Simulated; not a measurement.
# SnSO4: 119Sn Mössbauer parameters

Cell: a structure deposited in the COD, ions relaxed with PBE at fixed cell.

```cif
data_SnSO4
_symmetry_space_group_name_H-M 'Pnma'
_symmetry_Int_Tables_number 62
_cell_length_a 8.7990
_cell_length_b 5.3190
_cell_length_c 7.1150
_cell_angle_alpha 90.000
_cell_angle_beta 90.000
_cell_angle_gamma 90.000
loop_
_atom_site_label
_atom_site_type_symbol
_atom_site_symmetry_multiplicity
_atom_site_Wyckoff_symbol
_atom_site_fract_x
_atom_site_fract_y
_atom_site_fract_z
Sn Sn 4 c 0.2144 0.2500 0.2159
S S 4 c 0.0724 0.2500 0.6826
O9 O 4 c 0.9192 0.2500 0.6002
O13 O 4 c 0.1981 0.2500 0.5385
O17 O 8 d 0.0937 0.0200 0.8033
```

One atom of each set is listed.

Method: Kohn–Sham DFT, r2SCAN, plane waves and PAW, scalar-relativistic, 500 eV cutoff, Γ-centred 3×5×4 k-points, Fermi–Dirac smearing 0.02 eV.

Isomer shifts (against SnO₂) follow from the electron density at the nucleus, δ = α(ρ − ρ₀), with α = 0.093 mm s⁻¹ a₀³ and ρ₀ = 183072.84 a₀⁻³ from a line fitted to 8 measured compounds at this level of theory (rms miss 0.14 mm/s). ΔE_Q = ½eQV_zz(1 + η²/3)^½ with Q = -0.132 b for the 23.9 keV state.

Task: What would the 119Sn spectrum's parameters be?

Result: 

| site | atoms | first shell | ρ − ρ₀ (a₀⁻³) | δ (mm/s) | ΔE_Q (mm/s) | η |
| --- | --- | --- | --- | --- | --- | --- |
| Sn | 4 | 3 O at 2.30 Å; also 7 O at 2.88–3.19 Å | 44.9 | 4.17 | 1.20 | 0.02 |



The largest force is 0.7 eV/Å, so the atoms aren't at the calculated equilibrium and relaxing them would move these values. Without spin–orbit coupling (the program notes it for Sn) the gradients can shift by some per cent, and by up to a factor of two, as the program warns. With these PAW files V_zz is typically within 2 to 3 % of all-electron values, but misses above 10 % occur on Sn. Shifts outside the range of the fitted compounds (-0.5 to 3.2 mm/s for Sn) are extrapolations.

The run behind this (24 atoms in its input) took 2.3 min of wall time on one thread of Arm Neoverse V2. Launch command: `dft run input.yaml --threads 1 --pin off --max-ram 3072MiB --backend cpu --events-out ev --progress --plain --runs-dir out`. The host was shared, so the time is rough. The program was a development build.
